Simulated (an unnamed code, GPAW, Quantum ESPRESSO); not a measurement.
# Photoemission of a SiC sheet with a substitutional Pt in every 6 sites, part 6 of 10

Wanted: the XPS lines and the band structure of a SiC sheet with a substitutional Pt in every 6 sites. Spin–orbit coupling is left out of the bands throughout.

unnamed code, Quantum ESPRESSO 7.5 and GPAW 26.7.0; DFT, PBE, plane-wave PAW, default files, scalar-relativistic (the session's first sound run).

So far. Step 4 (Bands, DOS and potential): The largest force component on a free atom is 0.027 eV/Å, so the atoms are at rest for these settings too. The starting moments died away, so the state found is non-magnetic. Step 5 (With PBEsol): No moment survives the cycle: this start ends non-magnetic.

### Step 8. Projected DOS and spectra

Level of this step: DFT, PBE, plane waves, ultrasoft GBRV pseudopotentials, scalar-relativistic (Quantum ESPRESSO).

projwfc.x splits the states by atom and shell, which the spectra need, since each shell has its own cross section.

Input file projwfc.in:

```
&projwfc
  prefix = 'pes'
  outdir = './tmp'
  filpdos = 'pes'
  ngauss = 0
  degauss = 0.01102
  DeltaE = 0.05
  Emin = -30.74
  Emax = 11.26
/
```

Run with:

```sh
OMP_NUM_THREADS=1 mpirun -n 8 projwfc.x -in projwfc.in > projwfc.out
```

Output:

```text
[banner, memory and clock lines left out]
Program PROJWFC v.7.5 starts

          URL

     ./tmp/pes.save/

     IMPORTANT: XC functional enforced from input :
     Exchange-correlation= PBE
                           (   1   4   3   4   0   0   0)
     Any further DFT definition will be discarded
     Please, verify this is what you really want

     negative rho (up, down):  8.594E-02 8.594E-02

     Adding external electric field

     Computed dipole along edir(3) :
        Dipole                0.0729 Ry au,          0.1854 Debye
        Dipole field          0.0004 Ry au,

        Potential amp.       -0.0198 Ry
        Total length         26.4895 bohr

     Adding external electric field

     Computed dipole along edir(3) :
        Dipole                0.0729 Ry au,          0.1854 Debye
        Dipole field          0.0004 Ry au,

        Potential amp.       -0.0198 Ry
        Total length         26.4895 bohr

     Gaussian broadening (read from input): ngauss,degauss=   0    0.011020

     Calling projwave ....
     one sub-group per band group will be used

     linear algebra parallelized on   4 procs

  Problem Sizes
  natomwfc =           32
  nx       =           16
  nbnd     =           28
  nkstot   =          148
  npwx     =         1347
  nkb      =           88

     Atomic states used for projection
     (read from pseudopotential files):

     state #   1: atom   1 (Pt ), wfc  1 (l=1 m= 1)
     state #   2: atom   1 (Pt ), wfc  1 (l=1 m= 2)
     state #   3: atom   1 (Pt ), wfc  1 (l=1 m= 3)
     state #   4: atom   1 (Pt ), wfc  2 (l=2 m= 1)
     state #   5: atom   1 (Pt ), wfc  2 (l=2 m= 2)
     state #   6: atom   1 (Pt ), wfc  2 (l=2 m= 3)
     state #   7: atom   1 (Pt ), wfc  2 (l=2 m= 4)
     state #   8: atom   1 (Pt ), wfc  2 (l=2 m= 5)
     state #   9: atom   1 (Pt ), wfc  3 (l=0 m= 1)
     state #  10: atom   1 (Pt ), wfc  4 (l=1 m= 1)
     state #  11: atom   1 (Pt ), wfc  4 (l=1 m= 2)
     state #  12: atom   1 (Pt ), wfc  4 (l=1 m= 3)
     state #  13: atom   2 (Si ), wfc  1 (l=0 m= 1)
     state #  14: atom   2 (Si ), wfc  2 (l=1 m= 1)
     state #  15: atom   2 (Si ), wfc  2 (l=1 m= 2)
     state #  16: atom   2 (Si ), wfc  2 (l=1 m= 3)
     state #  17: atom   3 (C  ), wfc  1 (l=0 m= 1)
     state #  18: atom   3 (C  ), wfc  2 (l=1 m= 1)
     state #  19: atom   3 (C  ), wfc  2 (l=1 m= 2)
     state #  20: atom   3 (C  ), wfc  2 (l=1 m= 3)
     state #  21: atom   4 (C  ), wfc  1 (l=0 m= 1)
     state #  22: atom   4 (C  ), wfc  2 (l=1 m= 1)
     state #  23: atom   4 (C  ), wfc  2 (l=1 m= 2)
     state #  24: atom   4 (C  ), wfc  2 (l=1 m= 3)
     state #  25: atom   5 (Si ), wfc  1 (l=0 m= 1)
     state #  26: atom   5 (Si ), wfc  2 (l=1 m= 1)
     state #  27: atom   5 (Si ), wfc  2 (l=1 m= 2)
     state #  28: atom   5 (Si ), wfc  2 (l=1 m= 3)
     state #  29: atom   6 (Si ), wfc  1 (l=0 m= 1)
     state #  30: atom   6 (Si ), wfc  2 (l=1 m= 1)
     state #  31: atom   6 (Si ), wfc  2 (l=1 m= 2)
     state #  32: atom   6 (Si ), wfc  2 (l=1 m= 3)

 k =   0.0000000000  0.0000000000  0.0000000000
==== e(   1) =   -54.17385 eV ====
     psi = 0.520*[#   3]+0.470*[#   1]+0.005*[#  16]+0.002*[#  13]+0.001*[#  12]

    |psi|^2 = 1.000
==== e(   2) =   -54.06365 eV ====
     psi = 0.518*[#   1]+0.464*[#   3]+0.009*[#   2]+0.002*[#  27]+0.001*[#  31]

    |psi|^2 = 1.000
==== e(   3) =   -54.01569 eV ====
     psi = 0.982*[#   2]+0.005*[#   1]+0.004*[#   3]+0.002*[#  11]+0.002*[#  30]
          +0.001*[#  26]
    |psi|^2 = 1.000
==== e(   4) =   -14.98520 eV ====
     psi = 0.223*[#  17]+0.223*[#  21]+0.139*[#  13]+0.131*[#  25]+0.130*[#  29]
          +0.054*[#  10]+0.044*[#   9]+0.011*[#  16]+0.007*[#  14]+0.007*[#  27]
          +0.007*[#  31]+0.005*[#  28]+0.005*[#  32]+0.001*[#  18]+0.002*[#  22]
          +0.001*[#  30]
    |psi|^2 = 0.992
==== e(   5) =   -12.00939 eV ====
     psi = 0.304*[#  17]+0.304*[#  21]+0.138*[#  15]+0.093*[#  28]+0.092*[#  32]
          +0.028*[#  27]+0.027*[#  31]+0.001*[#  18]+0.001*[#  22]
    |psi|^2 = 0.992
==== e(   6) =    -9.17636 eV ====
     psi = 0.292*[#  13]+0.172*[#  19]+0.170*[#  23]+0.069*[#  25]+0.067*[#  29]
          +0.066*[#   7]+0.038*[#   6]+0.017*[#  12]+0.016*[#  24]+0.015*[#  20]
          +0.011*[#  18]+0.011*[#  22]+0.010*[#  27]+0.010*[#  31]+0.007*[#   4]
          +0.004*[#   9]+0.003*[#  28]+0.003*[#  32]+0.003*[#  26]+0.003*[#  30]
          +0.002*[#  14]+0.001*[#  17]+0.001*[#  21]
    |psi|^2 = 0.995
==== e(   7) =    -8.98464 eV ====
     psi = 0.218*[#  29]+0.216*[#  25]+0.165*[#  20]+0.163*[#  24]+0.062*[#   5]
          +0.046*[#  23]+0.045*[#  19]+0.039*[#   8]+0.022*[#  11]+0.005*[#  31]
          +0.004*[#  27]+0.003*[#  15]+0.002*[#  26]+0.001*[#  30]+0.001*[#  21]
          +0.001*[#  32]
    |psi|^2 = 0.996
==== e(   8) =    -7.52528 eV ====
     psi = 0.189*[#  27]+0.186*[#  31]+0.143*[#   9]+0.097*[#   6]+0.043*[#  21]
          +0.043*[#  29]+0.043*[#  17]+0.042*[#  25]+0.037*[#   4]+0.031*[#  20]
          +0.029*[#  24]+0.018*[#  10]+0.016*[#  26]+0.016*[#  30]+0.015*[#  12]
          +0.012*[#  14]+0.011*[#  23]+0.011*[#  19]+0.003*[#  22]+0.003*[#  18]
          +0.001*[#   1]
    |psi|^2 = 0.992
==== e(   9) =    -7.23727 eV ====
     psi = 0.229*[#  16]+0.127*[#   6]+0.118*[#   9]+0.074*[#  32]+0.072*[#  28]
          +0.063*[#  23]+0.061*[#  19]+0.043*[#  24]+0.043*[#  20]+0.031*[#  14]
          +0.030*[#  13]+0.015*[#  12]+0.015*[#  17]+0.014*[#  21]+0.009*[#  26]
          +0.009*[#  30]+0.007*[#  10]+0.006*[#  29]+0.005*[#  25]+0.004*[#  18]
          +0.004*[#  22]+0.003*[#  27]+0.003*[#  31]+0.003*[#   7]+0.002*[#   4]
          +0.001*[#   3]
    |psi|^2 = 0.992
==== e(  10) =    -6.83474 eV ====
     psi = 0.203*[#   5]+0.141*[#  15]+0.099*[#  24]+0.096*[#  20]+0.096*[#  28]
          +0.093*[#  32]+0.086*[#  19]+0.084*[#  23]+0.020*[#  11]+0.019*[#  31]
          +0.018*[#  27]+0.013*[#   8]+0.006*[#  29]+0.006*[#  25]+0.003*[#  18]
          +0.003*[#  22]+0.001*[#  26]+0.001*[#  30]
    |psi|^2 = 0.992
==== e(  11) =    -5.88125 eV ====
     psi = 0.327*[#   4]+0.122*[#  14]+0.098*[#  26]+0.096*[#  30]+0.088*[#  18]
[...]
+0.002*[#   7]+0.002*[#  25]+0.002*[#  29]
    |psi|^2 = 0.982
==== e(  12) =    -4.92263 eV ====
     psi = 0.582*[#   7]+0.057*[#  24]+0.056*[#  20]+0.048*[#   4]+0.043*[#  14]
[...]
+0.006*[#  29]+0.005*[#  13]+0.004*[#  16]
    |psi|^2 = 0.992
==== e(  13) =    -4.79367 eV ====
     psi = 0.532*[#   8]+0.190*[#   5]+0.055*[#  19]+0.055*[#  23]+0.033*[#  30]
[...]
|psi|^2 = 0.994
==== e(  14) =    -4.08989 eV ====
[...]
+0.004*[#  18]+0.002*[#  15]+0.001*[#   1]+0.001*[#   5]
[...]
+0.002*[#  22]+0.002*[#  18]+0.001*[#   8]+0.001*[#   3]
[...]
+0.002*[#   4]+0.002*[#  21]+0.001*[#  12]
[...]
+0.002*[#  15]
[...]
+0.004*[#  29]+0.002*[#  14]+0.002*[#  32]+0.001*[#   9]
[...]
+0.002*[#  30]+0.001*[#  29]
[...]
+0.002*[#  12]+0.002*[#   5]+0.001*[#  15]
[...]
+0.003*[#  32]+0.002*[#  14]
[...]
+0.003*[#  25]+0.001*[#  31]
[...]
+0.001*[#  15]
[...]
+0.009*[#  25]+0.005*[#  26]+0.003*[#  22]+0.002*[#  28]
[...]
+0.002*[#  13]+0.002*[#  29]+0.001*[#  24]+0.001*[#  12]
[...]
+0.001*[#  32]
[...]
+0.002*[#  14]+0.001*[#  23]+0.001*[#   1]
[...]
+0.001*[#  29]+0.001*[#   7]
[...]
+0.001*[#  26]+0.001*[#   6]+0.001*[#  22]
[...]
+0.002*[#   2]+0.001*[#  12]+0.001*[#  13]+0.001*[#  10]
[...]
+0.001*[#  23]+0.001*[#  19]
[...]
k =  -0.0962250449  0.1666666667  0.0000000000
[...]
psi = 0.521*[#   3]+0.470*[#   1]+0.005*[#  16]+0.002*[#  13]
[...]
+0.001*[#  14]+0.001*[#  25]+0.001*[#  26]
[...]
+0.001*[#  11]
[...]
+0.001*[#  22]+0.001*[#   6]
[...]
+0.001*[#  11]+0.001*[#  12]+0.001*[#  22]
[...]
+0.003*[#  27]+0.003*[#  32]+0.002*[#  30]+0.001*[#  14]
[...]
+0.002*[#  22]+0.001*[#  26]
[...]
+0.005*[#   6]+0.003*[#  11]+0.002*[#  15]+0.001*[#   1]
[...]
+0.002*[#  22]+0.002*[#  30]
[...]
+0.005*[#  21]+0.003*[#  13]+0.002*[#  31]
[...]
+0.001*[#  25]
[...]
+0.004*[#  16]+0.003*[#  21]+0.002*[#  13]+0.002*[#  26]
[...]
+0.006*[#  22]+0.004*[#  13]+0.002*[#  30]
[...]
+0.001*[#  11]+0.001*[#  27]
[...]
+0.004*[#  15]+0.002*[#  12]+0.002*[#   5]
[...]
+0.002*[#  16]+0.001*[#   6]
[...]
+0.003*[#  15]+0.003*[#  23]+0.001*[#   8]
[...]
+0.002*[#  23]+0.001*[#   5]
[...]
+0.002*[#   8]
[...]
+0.002*[#   6]
[...]
k =  -0.1443375673  0.2500000000  0.0000000000
[...]
psi = 0.521*[#   3]+0.470*[#   1]+0.004*[#  16]+0.002*[#  13]
[...]
+0.001*[#   7]
[...]
+0.001*[#  25]
[...]
k =  -0.1924500897  0.3333333333  0.0000000000
[...]
psi = 0.522*[#   3]+0.470*[#   1]+0.004*[#  16]+0.002*[#  13]
[...]
k =  -0.2405626122  0.4166666666  0.0000000000
[...]
k =   0.2886751346 -0.5000000000  0.0000000000
[...]
k =   0.0481125224  0.0833333333  0.0000000000
[...]
psi = 0.520*[#   3]+0.470*[#   1]+0.005*[#  16]+0.002*[#  13]
[...]
k =  -0.0000000000  0.1666666667  0.0000000000
[...]
psi = 0.521*[#   3]+0.470*[#   1]+0.005*[#  16]+0.002*[#  13]
[...]
+0.013*[#  11]+0.013*[#  27]+0.010*[#  29]+0.009*[#  25
[... cut ...]
[...]
k =   0.2886751346  0.3333333333  0.0000000000
[...]
psi = 0.522*[#   3]+0.470*[#   1]+0.004*[#  16]+0.002*[#  13]
[...]
+0.001*[#  14]
[...]
+0.002*[#  11]+0.002*[#   7]+0.001*[#  14]+0.001*[#  18]
[...]
+0.005*[#  10]+0.004*[#  22]+0.004*[#  15]+0.003*[#  26]
[...]
+0.004*[#  13]+0.002*[#  10]+0.001*[#  29]
[...]
+0.003*[#  32]+0.003*[#  25]+0.002*[#  12]+0.001*[#  17]
[...]
+0.001*[#  23]
[...]
+0.001*[#  30]
[...]
+0.002*[#  30]+0.002*[#  17]+0.002*[#  21]
[...]
+0.001*[#  23]
[...]
+0.001*[#  27]
[...]
+0.002*[#   7]+0.001*[#   4]+0.001*[#  24]
[...]
+0.002*[#  28]+0.002*[#   4]
[...]
+0.002*[#  30]
[...]
+0.002*[#   8]+0.002*[#  11]+0.002*[#  12]+0.002*[#   4]
[...]
+0.002*[#   6]+0.002*[#   8]+0.001*[#  32]
[...]
+0.002*[#   5]+0.002*[#   6]+0.002*[#  19]
[...]
k =  -0.2886751346 -0.5000000000  0.0000000000
[...]
+0.001*[#  14]
[...]
+0.002*[#  18]+0.002*[#  22]
[...]
+0.003*[#  11]+0.003*[#  31]+0.001*[#   5]
[...]
+0.002*[#  25]+0.001*[#   1]+0.001*[#  26]+0.001*[#  30]
[...]
+0.005*[#   4]+0.004*[#  26]+0.003*[#  18]
[...]
+0.002*[#  26]
[...]
+0.003*[#  32]+0.003*[#  20]+0.001*[#  11]+0.001*[#  13]
[...]
+0.002*[#  32]+0.001*[#  15]+0.001*[#  20]
[...]
psi = 0.420*[#   4]+0.216*[#  20]+0.092*[#  32]+0.091*[#  27]+0.043*[#  19]
[...]
+0.001*[#  17]+0.001*[#   5]
    |psi|^2 = 0.989
==== e(  12) =    -4.92821 eV ====
     psi = 0.335*[#   6]+0.232*[#  24]+0.115*[#  28]+0.063*[#  19]+0.057*[#   5]
[...]
+0.002*[#  12]+0.002*[#  17]
    |psi|^2 = 0.993
==== e(  13) =    -4.79471 eV ====
     psi = 0.188*[#   4]+0.161*[#   7]+0.117*[#  20]+0.101*[#  30]+0.088*[#  26]
[...]
+0.005*[#   6]+0.004*[#  29]+0.002*[#  25]+0.002*[#  10]
    |psi|^2 = 0.988
==== e(  14) =    -4.62205 eV ====
     psi = 0.292*[#   8]+0.149*[#   5]+0.112*[#   6]+0.073*[#   4]+0.069*[#   7]
[...]
+0.002*[#  32]+0.002*[#  25]
    |psi|^2 = 0.990
==== e(  15) =    -4.15485 eV ====
     psi = 0.205*[#  14]+0.169*[#  18]+0.132*[#  22]+0.118*[#   5]+0.084*[#  30]
[...]
+0.001*[#   7]+0.001*[#  21]
    |psi|^2 = 0.989
==== e(  16) =    -3.94732 eV ====
     psi = 0.293*[#   7]+0.243*[#   8]+0.123*[#  23]+0.115*[#  18]+0.044*[#  20]
          +0.036*[#  19]+0.029*[#   6]+0.024*[#  32]+0.017*[#  15]+0.016*[#  24]
          +0.009*[#  14]+0.009*[#  31]+0.006*[#  22]+0.005*[#  12]+0.005*[#  30]
          +0.004*[#  28]+0.004*[#  13]+0.002*[#  26]+0.001*[#  11]
    |psi|^2 = 0.988
==== e(  17) =    -2.49188 eV ====
     psi = 0.211*[#  18]+0.185*[#  22]+0.150*[#  26]+0.123*[#   4]+0.062*[#   7]
          +0.049*[#  27]+0.045*[#  23]+0.043*[#   8]+0.039*[#  19]+0.023*[#  24]
          +0.010*[#   9]+0.010*[#  10]+0.005*[#  25]+0.005*[#   6]+0.004*[#  31]
          +0.004*[#  28]+0.004*[#  29]+0.003*[#  16]+0.003*[#  32]+0.002*[#  15]
          +0.002*[#  17]+0.002*[#  13]
    |psi|^2 = 0.988
==== e(  18) =    -1.54168 eV ====
     psi = 0.159*[#  30]+0.112*[#  14]+0.106*[#   4]+0.077*[#  18]+0.075*[#  10]
          +0.069*[#   9]+0.066*[#  12]+0.058*[#  27]+0.054*[#  29]+0.047*[#  31]
          +0.031*[#  20]+0.026*[#  22]+0.023*[#   6]+0.019*[#  32]+0.019*[#   7]
          +0.015*[#  13]+0.011*[#  17]+0.008*[#  21]+0.006*[#  19]+0.003*[#   8]
          +0.003*[#  23]+0.002*[#  24]
    |psi|^2 = 0.990
==== e(  19) =    -0.52092 eV ====
```

This step gave:

- gap from the DOS mesh: 0.112 eV
- share of occupied states in no projected shell: 0.009 of the occupied states in the window

The DOS has structure finer than the step of the table below, so its rows give means over 0.5 eV, whole bins alone (the curve runs from -16.1 to 4.93 eV). Peaks (eV: height): total -4.17: 9.81, -3.27: 8.02, 1.43: 4.55, 4.53: 6.67; Pt 5d -4.17: 5.51, -3.27: 4.52, -2.57: 1.38; C 2p -4.17: 2.01, -3.27: 2.37, -2.57: 1.52, -1.67: 1.42; Si 3p -4.17: 1.79, 1.43: 2.34, 3.33: 1.27, 4.53: 1.30; Si 3s -13.47: 0.625, -9.27: 0.722, -8.17: 0.869, 0.93: 0.583.

DOS against E, zero at the valence-band maximum; means over each step; 7 of 8 lines; values in states/eV/cell:

```
E (eV)   total    Pt 5d    C 2p    Si 3p    Si 3s     C 2s    Pt 6p
 -15.0       0        0       0        0        0        0        0
 -14.5  0.0851   8.7e-5  6.5e-4  0.00563   0.0324   0.0375  0.00489
 -14.0    1.41  0.00444  0.0223    0.160    0.478    0.611   0.0847
 -13.5    2.07   0.0162  0.0569    0.398    0.558    0.900    0.112
 -13.0   0.842  0.00760  0.0327    0.199    0.185    0.379   0.0298
 -12.5    1.73   0.0128  0.0808    0.458    0.308    0.818   0.0310
 -12.0    1.09  0.00751  0.0446    0.326    0.136    0.552  0.00998
 -11.5   0.691  0.00274  0.0173    0.236   0.0407    0.386  0.00190
 -11.0  0.0832   1.1e-4  9.4e-4   0.0306  0.00150   0.0494   4.4e-5
 -10.5  7.6e-5        0  2.3e-5   1.0e-5   2.9e-5   1.3e-6   3.8e-6
 -10.0   0.324  0.00290   0.100   0.0424    0.124  0.00411   0.0162
  -9.5    1.52   0.0324   0.470    0.179    0.588   0.0419   0.0723
  -9.0    1.46   0.0635   0.471    0.129    0.587   0.0443   0.0617
  -8.5    1.41    0.114   0.498    0.193    0.470   0.0484   0.0452
  -8.0    2.10    0.209   0.705    0.356    0.575    0.125   0.0744
  -7.5   0.922    0.119   0.288    0.171    0.208   0.0792   0.0353
  -7.0    1.33    0.149   0.302    0.422    0.182    0.108   0.0378
  -6.5    2.23    0.406   0.565    0.588    0.307    0.160   0.0637
  -6.0    1.66    0.452   0.447    0.450    0.148   0.0769   0.0394
  -5.5    2.14    0.781   0.523    0.634   0.0548   0.0430   0.0312
  -5.0    4.77     2.07    1.07     1.29   0.0806   0.0635   0.0431
  -4.5    5.92     2.97    1.30     1.33   0.0564   0.0500   0.0307
  -4.0    6.74     3.80    1.38     1.18   0.0730   0.0407   0.0198
  -3.5    5.59     3.15    1.51    0.664   0.0388   0.0503   0.0299
  -3.0    3.63     1.72    1.20    0.530   0.0250   0.0113   0.0454
  -2.5    2.61    0.865    1.06    0.487   0.0231   0.0133   0.0462
  -2.0    1.63    0.316   0.880    0.333   0.0175  0.00528   0.0356
  -1.5    1.78    0.236    1.14    0.284   0.0278   0.0114   0.0322
  -1.0    1.94    0.311   0.368    0.742    0.127   0.0267    0.224
  -0.5    1.78    0.248   0.273    0.656    0.114   0.0301    0.270
   0.0    1.71    0.170   0.273    0.390    0.147   0.0814    0.445
   0.5    3.33    0.316   0.521    0.748    0.337    0.169    0.963
   1.0    3.39    0.370   0.452     1.05    0.505   0.0596    0.813
   1.5    3.93    0.201   0.395     2.01    0.255   0.0364    0.755
   2.0    2.36   0.0706   0.285     1.10   0.0959   0.0170    0.518
   2.5    1.60   0.0330   0.226    0.647   0.0596   0.0239    0.385
   3.0    1.41   0.0349   0.266    0.560   0.0831   0.0259    0.193
   3.5    2.71   0.0502   0.520    0.943    0.133   0.0527    0.301
   4.0    1.84   0.0254  0.0881    0.347    0.174    0.150    0.231
   4.5    5.72   0.0785   0.249     1.09    0.426    0.330    0.727
```

This run's widths, added to any smearing of the DOS itself: Gaussian 0.1 eV, Lorentzian 0.05 eV plus 0.05 an eV of depth. Intensity against binding energy, zero at the valence-band maximum; values in % of the maximum within 13 eV:

```
binding energy (eV)  21.2 eV  60 eV  900 eV  1486.7 eV  8047.8 eV
                 -1    0.480  0.427   0.439      0.428      0.434
                  0     4.48   3.47    4.14       3.89       4.88
                  1     12.0   10.4    11.4       10.8       11.4
                  2     17.7   12.1    11.1       10.8       10.8
                  3     46.4   42.5    41.6       41.5       41.5
                  4     87.9   87.9    87.9       87.9       88.0
                  5     51.5   49.7    49.9       49.3       49.0
                  6     16.6   14.6    15.3       14.7       14.6
                  7     8.64   6.78    8.03       7.31       7.64
                  8     10.3   6.76    8.73       7.73       7.74
                  9     6.38   3.62    5.86       5.00       5.48
                 10     2.22   1.29    2.25       1.87       2.08
                 11    0.595  0.863    1.48       1.09      0.883
                 12        -   1.99    3.92       2.68       1.88
                 13        -   2.10    4.59       3.21       2.47
                 14        -   1.78    4.42       3.15       2.67
                 15        -  0.383   0.825      0.608      0.522
                 16        -  0.183   0.337      0.258      0.227
```

(Part 6 of 10 ends here.)

[Logs are printed without paths, hosts, clocks, repeated set-up lines and the standing remarks that a program may print on its own settings, such as how far it seeks lower states.]

[Hosts, paths, dates, database ids (printed as entryN), source tags and the programs' standing remarks are cut or masked in the printed files.]

[Maps of the electrostatic potential energy from the unnamed code leave out the sawtooth potential of an applied field or a dipole correction, so their vacuum need not be flat; work functions include it.]
